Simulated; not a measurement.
An input (plane waves, PAW) for YP in the WC-type structure that has something wrong with it:

```yaml
crystal:
  lattice:
    - [2.73768574, 0.0, 0.0]
    - [-1.36884287, 2.3709054, 0.0]
    - [0.0, 0.0, 2.5002891]
  atoms:
    - { symbol: "Y", position: [-3.700743415525e-17, 0.0, 0.0] }
    - { symbol: P, position: [0.6666666666667, 0.3333333333333, 0.5] }
basis:
  ecutwfc: 500
  ecutrho_ratio: 4
kpoints:
  mp_grid: { grid: [10, 10, 10] }
hamiltonian:
  xc: r2scan
scf:
  occupations: { method: gaussian, width: 0.05 }
  max_iter: 50
output:
  forces: true
  stress: true
```

Launched as:
```sh
dft run input.yaml --threads 2 --pin off --max-ram 2662MiB --backend cpu --events-out ev --progress --plain --runs-dir out
```

Q: What is wrong with it?

A: A lattice far too small. Against the sound input: crystal.lattice: [[2.73768574, 0.0, 0.0], [-1.36884287, 2.3709054, 0.0], [0.0, 0.0, 2.5002891]] (the cap on iterations is only a precaution).

What the program printed:

```
SCF iter   1: F=—  HF=-4598.024472 eV  |F-HF|=—  |Δ(HF+E_count)|=         —  Δρ=6.73e-2  dr2=4.42e-1  dr2_τ=6.24e-1
SCF iter   2: F=—  HF=-4598.103290 eV  |F-HF|=—  |Δ(HF+E_count)|=   7.88e-2  Δρ=2.96e-2  dr2=5.37e-2  dr2_τ=1.40e-2
SCF iter   3: F=—  HF=-4598.112127 eV  |F-HF|=—  |Δ(HF+E_count)|=   8.84e-3  Δρ=7.60e-3  dr2=3.91e-3  dr2_τ=7.51e-4
SCF iter   4: F=—  HF=-4598.113871 eV  |F-HF|=—  |Δ(HF+E_count)|=   1.74e-3  Δρ=1.30e-3  dr2=1.53e-4  dr2_τ=7.06e-5
SCF iter   5: F=—  HF=-4598.113954 eV  |F-HF|=—  |Δ(HF+E_count)|=   8.29e-5  Δρ=2.99e-4  dr2=5.26e-6  dr2_τ=4.45e-7
SCF iter   6: F=—  HF=-4598.113966 eV  |F-HF|=—  |Δ(HF+E_count)|=   1.15e-5  Δρ=3.53e-5  dr2=7.17e-8  dr2_τ=8.74e-9
SCF iter   7: F=-4598.113966 eV  HF=-4598.113966 eV  |F-HF|=2.34e-9  |Δ(HF+E_count)|=   2.60e-7  Δρ=4.62e-6  dr2=1.51e-9  dr2_τ=1.60e-10
```

```
SCF 1 converged in 7 iterations: F = -4598.113966 eV  dr2 = 1.51e-9
SCF converged after 7 iterations
Free energy (F): -4598.113966 eV
E sigma→0 (E₀):  -4598.113305 eV
Entropy (-TS):   -0.001321 eV (-0.660 meV/atom)
Fermi energy:    30.452611 eV
--- Forces (eV/Å), atoms counted from 1 ---
  atom   1  Y      0.00000000     0.00000000     0.00000000
  atom   2  P      0.00000000     0.00000000     0.00000000
--- Stress (GPa, compression-positive) ---
      488.338869       0.000000       0.000000
        0.000000     488.338869       0.000000
        0.000000       0.000000     602.227596
  P = ⅓ Tr σ = 526.3018 GPa (5263.018 kbar)
```

The run converged all the same; its pressure of 526 GPa shows the fault against the sound run's. Its energy lies 11910 meV/atom from the sound one. Run time: 2.5 s on 2 threads of Arm Neoverse V2, with other jobs on the host, peak memory 0.32 GiB. The run before the change (r²SCAN, 500 eV, 10×10×10 mesh) gave:

| run | P (GPa) | gap on the mesh (eV) | cell moment (μB) | largest force component (eV/Å) |
| --- | --- | --- | --- | --- |
| sound | -0.1 | metal | – | 0.000 |
| spoiled | 526.3 | metal | – | 0.000 |

This is a trial structure; measured cells of the compound in the Crystallography Open Database are in space group Fm-3m (rock salt).
